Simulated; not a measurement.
input.yaml

```yaml
crystal:
  lattice:
    - [3.7418683744, 0.0, 0.0]
    - [-1.8709341872, 3.2405530699, 0.0]
    - [0.0, 0.0, 6.1565068037]
  atoms:
    - { symbol: Tm, position: [0.3333333333, 0.6666666667, 0.25], spin: 1.272 }
    - { symbol: Tm, position: [0.6666666667, 0.3333333333, 0.75], spin: -1.266 }
hamiltonian:
  xc: revpbe
  pseudopotentials:
    kind: paw
    paw:
      Tm: "pseudopotentials/Tm.paw"
basis:
  ecutwfc: 420
  fft_grid_basis: typed
kpoints:
  mp_grid: { grid: [13, 13, 7], shift: [0, 0, 0] }
magnetization:
  spin_polarized: true
scf:
  occupations: { method: fermi_dirac, width: 0.05 }
output:
  stress: true
```

Terminal output

```
Warning: where an SCF of this run starts from atoms to list the orders of its open shells, Tm (site 0, from 0) starts with 1.50 μB on its 4f shell, in the place of the 1.27 μB that the deck gives it: an open f shell starts with all that it can hold by Hund's first rule. To start from spheres of the given moment, type scf.initial_density.shell_occupations: []
Warning: where an SCF of this run starts from atoms to list the orders of its open shells, Tm (site 1, from 0) starts with -1.50 μB on its 4f shell, in the place of the -1.27 μB that the deck gives it: an open f shell starts with all that it can hold by Hund's first rule. To start from spheres of the given moment, type scf.initial_density.shell_occupations: []
Engine: dft, x86_64-unknown-linux-gnu
Pseudopotentials: kind: paw
Pseudopotential: Tm, paw, valence charge 23, recommended cutoff 420 eV (normal) 
Functional definition: revPBE
  parameter kappa = 1.245
  parameter beta = 0.06672455060314922
  exchange = pbe_x(kappa = kappa, mu = beta*pi^2/3)
  correlation = pbe_c(beta = beta)
Crystal: 2 atoms, lattice volume = 74.652 Å³
Basis set: ecut = 420 eV, 1449 PW (Γ)
Bands: 30, of which v1, the nominal top of the filled ones, is band 23 counted from 1 (22 counted from 0)
Symmetry: 12 space group operations
Space group: P-6m2 (ITA 187), of the structure as read, at distance tolerance 4.2e-5 Å
Magnetic group: BNS 187.209 (UNI 1439), of the structure as read, at distance tolerance 4.2e-5 Å
k-points: 84 of 1183 (time reversal used)
Non-local potential: Tm, projectors of the file, l = 0: 3, l = 1: 2, l = 2: 2, l = 3: 3
PAW form: soft (Blöchl's): semilocal exchange-correlation on the pseudo side does not see the compensation charge
PAW frozen core: Tm, regenerated for the run's functional, and the local potential with it (the file was generated under x = pbe(κ = 0.804, μ = 0.2195149727645171), c = pbe(β = 0.06672455060314922))
PAW one-centre angular grid: Tm, 590 points (default); XC on 64 Gauss nodes
Initial density: superposition of atomic densities (chi_scale 0.1, normalization cell)
Starting moments: Σ|m| = 2.538 μB on 2 of 2 sites
Initial wavefunctions: pseudopotential atomic-orbital guess
Functional: x = revpbe(κ = 1.245, μ = 0.2195149727645171), c = pbe(β = 0.06672455060314922)
SCF iter   1: F=—  HF=-25840.188752 eV  |F-HF|=—  |Δ(HF+E_count)|=         —  Δρ=1.03e-2 (↑1.03e-2 ↓1.03e-2)  dr2=1.05e-1  dr2_m=5.42e-2  M=0.000 μB ∫|m|=2.787 μB  β_m=0.30  ethr=3.10e-3  ⟨swp⟩=5.1  Hψ=20033  notcnv=0  defer=2
Mixer restart at iter 1: flushing history
spin=Collinear: Kerker preconditioning applied to the charge; magnetization (m = ρ↑ − ρ↓) channel mixes plain (no charge-response kernel on spin).
SCF iter   2: F=—  HF=-25840.314374 eV  |F-HF|=—  |Δ(HF+E_count)|=   1.26e-1  Δρ=8.56e-3 (↑8.56e-3 ↓8.56e-3)  dr2=5.46e-2  dr2_m=4.14e-2  M=-0.000 μB ∫|m|=2.753 μB  β_m=0.65  ethr=2.28e-4  ⟨swp⟩=3.0  Hψ=11443  notcnv=0  defer=61
...
SCF iter  41: F=—  HF=-25840.155493 eV  |F-HF|=—  |Δ(HF+E_count)|=   2.26e-7  Δρ=8.88e-6 (↑4.42e-6 ↓8.88e-6)  dr2=5.96e-8  dr2_m=1.37e-8  M=0.023 μB ∫|m|=2.582 μB  β_m=0.85  ethr=6.57e-10  ⟨swp⟩=3.6  Hψ=49923  notcnv=0  defer=128
SCF iter  42: F=—  HF=-25840.155493 eV  |F-HF|=—  |Δ(HF+E_count)|=   3.00e-7  Δρ=3.64e-6 (↑1.98e-6 ↓3.64e-6)  dr2=1.37e-8  dr2_m=1.76e-9  M=0.024 μB ∫|m|=2.582 μB  β_m=0.92  ethr=1.30e-10  ⟨swp⟩=3.1  Hψ=41934  notcnv=0  defer=128
SCF iter  43: F=—  HF=-25840.155493 eV  |F-HF|=—  |Δ(HF+E_count)|=   5.82e-8  Δρ=2.88e-6 (↑1.86e-6 ↓2.88e-6)  dr2=9.84e-9  dr2_m=6.74e-10  M=0.024 μB ∫|m|=2.582 μB  β_m=0.96  ethr=2.98e-11  ⟨swp⟩=3.2  Hψ=44373  notcnv=0  defer=128
SCF iter  44: F=—  HF=-25840.155493 eV  |F-HF|=—  |Δ(HF+E_count)|=   1.54e-8  Δρ=3.88e-6 (↑1.75e-6 ↓3.88e-6)  dr2=7.41e-9  dr2_m=2.91e-9  M=0.024 μB ∫|m|=2.582 μB  β_m=0.98  ethr=2.14e-11  ⟨swp⟩=3.7  Hψ=51308  notcnv=0  defer=128
SCF iter  45: F=-25840.155493 eV  HF=-25840.155494 eV  |F-HF|=8.03e-8  |Δ(HF+E_count)|=   4.22e-8  Δρ=8.58e-6 (↑8.58e-6 ↓6.14e-6)  dr2=7.94e-8  dr2_m=1.80e-8  M=0.023 μB ∫|m|=2.582 μB  ethr=1.61e-11  ⟨swp⟩=4.5  Hψ=100192  notcnv=0
SCF 2 converged in 45 iterations: F = -25840.155493 eV  dr2 = 7.94e-8
Symmetry: 1 space group operations
k-points: 592 of 1183 (time reversal used)
Initial density: read from a saved state, or passed on in memory by an earlier SCF of this step, an earlier step, the calling program or the single point that the run made first
Starting moments: Σ|m| = 2.538 μB on 2 of 2 sites; this step starts from the density that it was given
Initial wavefunctions: those read from a saved state, or passed on in memory by an earlier step or the calling program
iter 1 solved again at ethr=1.73e-10 eV; its pass at ethr=2.17e-6 eV (dr2=7.94e-8 eV) is discarded
SCF iter   1: F=—  HF=-25840.155494 eV  |F-HF|=—  |Δ(HF+E_count)|=         —  Δρ=8.58e-6 (↑8.58e-6 ↓6.14e-6)  dr2=7.94e-8  dr2_m=1.80e-8  M=0.023 μB ∫|m|=2.582 μB  ethr=1.73e-10  ⟨swp⟩=1.0  Hψ=204439  notcnv=0
spin=Collinear: Kerker preconditioning applied to the charge; magnetization (m = ρ↑ − ρ↓) channel mixes plain (no charge-response kernel on spin).
SCF iter   2: F=—  HF=-25840.155570 eV  |F-HF|=—  |Δ(HF+E_count)|=   7.65e-5  Δρ=9.33e-4 (↑6.01e-4 ↓9.33e-4)  dr2=8.80e-4  dr2_m=1.96e-4  M=0.034 μB ∫|m|=2.584 μB  ethr=2.17e-6  ⟨swp⟩=2.3  Hψ=191738  notcnv=0
SCF iter   3: F=—  HF=-25840.155981 eV  |F-HF|=—  |Δ(HF+E_count)|=   4.11e-4  Δρ=6.78e-4 (↑6.78e-4 ↓4.65e-4)  dr2=4.61e-4  dr2_m=1.09e-4  M=0.013 μB ∫|m|=2.581 μB  ethr=2.17e-6  ⟨swp⟩=2.5  Hψ=115636  notcnv=0
SCF iter   4: F=—  HF=-25840.156098 eV  |F-HF|=—  |Δ(HF+E_count)|=   1.17e-4  Δρ=3.00e-4 (↑1.46e-4 ↓3.00e-4)  dr2=7.74e-5  dr2_m=1.81e-5  M=0.022 μB ∫|m|=2.580 μB  ethr=1.88e-6  ⟨swp⟩=1.5  Hψ=78650  notcnv=0
SCF iter   5: F=—  HF=-25840.156104 eV  |F-HF|=—  |Δ(HF+E_count)|=   5.33e-6  Δρ=5.32e-5 (↑5.32e-5 ↓1.77e-5)  dr2=2.13e-6  dr2_m=4.90e-7  M=0.018 μB ∫|m|=2.579 μB  ethr=3.13e-7  ⟨swp⟩=1.9  Hψ=89231  notcnv=0
SCF iter   6: F=—  HF=-25840.156107 eV  |F-HF|=—  |Δ(HF+E_count)|=   3.05e-6  Δρ=3.77e-4 (↑3.77e-4 ↓3.55e-4)  dr2=1.87e-4  dr2_m=4.48e-5  M=0.024 μB ∫|m|=2.579 μB  ethr=8.52e-9  ⟨swp⟩=2.1  Hψ=125274  notcnv=0
SCF iter   7: F=—  HF=-25840.156106 eV  |F-HF|=—  |Δ(HF+E_count)|=   7.85e-7  Δρ=7.07e-5 (↑5.20e-5 ↓7.07e-5)  dr2=5.31e-6  dr2_m=1.29e-6  M=0.020 μB ∫|m|=2.579 μB  ethr=7.59e-7  ⟨swp⟩=1.0  Hψ=75776  notcnv=0
SCF iter   8: F=—  HF=-25840.156106 eV  |F-HF|=—  |Δ(HF+E_count)|=   3.61e-8  Δρ=1.71e-5 (↑1.65e-5 ↓1.71e-5)  dr2=3.87e-7  dr2_m=9.63e-8  M=0.019 μB ∫|m|=2.579 μB  ethr=2.16e-8  ⟨swp⟩=1.0  Hψ=75777  notcnv=0
SCF iter   9: F=—  HF=-25840.156106 eV  |F-HF|=—  |Δ(HF+E_count)|=   6.06e-8  Δρ=9.50e-6 (↑9.50e-6 ↓2.53e-6)  dr2=5.37e-8  dr2_m=1.60e-8  M=0.019 μB ∫|m|=2.579 μB  ethr=2.17e-10  ⟨swp⟩=3.0  Hψ=113517  notcnv=0
SCF iter  10: F=—  HF=-25840.156106 eV  |F-HF|=—  |Δ(HF+E_count)|=   4.47e-8  Δρ=1.07e-5 (↑1.07e-5 ↓3.16e-6)  dr2=9.85e-8  dr2_m=2.00e-8  M=0.019 μB ∫|m|=2.579 μB  ethr=2.17e-10  ⟨swp⟩=2.1  Hψ=109831  notcnv=0
SCF iter  11: F=—  HF=-25840.156106 eV  |F-HF|=—  |Δ(HF+E_count)|=   4.44e-8  Δρ=2.10e-5 (↑2.10e-5 ↓1.06e-5)  dr2=3.63e-7  dr2_m=9.24e-8  M=0.019 μB ∫|m|=2.579 μB  ethr=3.75e-10  ⟨swp⟩=2.2  Hψ=93673  notcnv=0
SCF iter  12: F=—  HF=-25840.156106 eV  |F-HF|=—  |Δ(HF+E_count)|=   1.21e-8  Δρ=3.48e-5 (↑3.48e-5 ↓2.09e-5)  dr2=1.10e-6  dr2_m=2.76e-7  M=0.019 μB ∫|m|=2.579 μB  ethr=1.52e-9  ⟨swp⟩=1.2  Hψ=77176  notcnv=0
```

The calculation hadn't finished when its time ran out.

Open f shells have many self-consistent states, so the state found may not be the lowest.

The revPBE equation of state behind this (2 atoms in its input) was stopped at its time limit after 16 min of wall time on 4 threads (processor not recorded). The program was a development build.
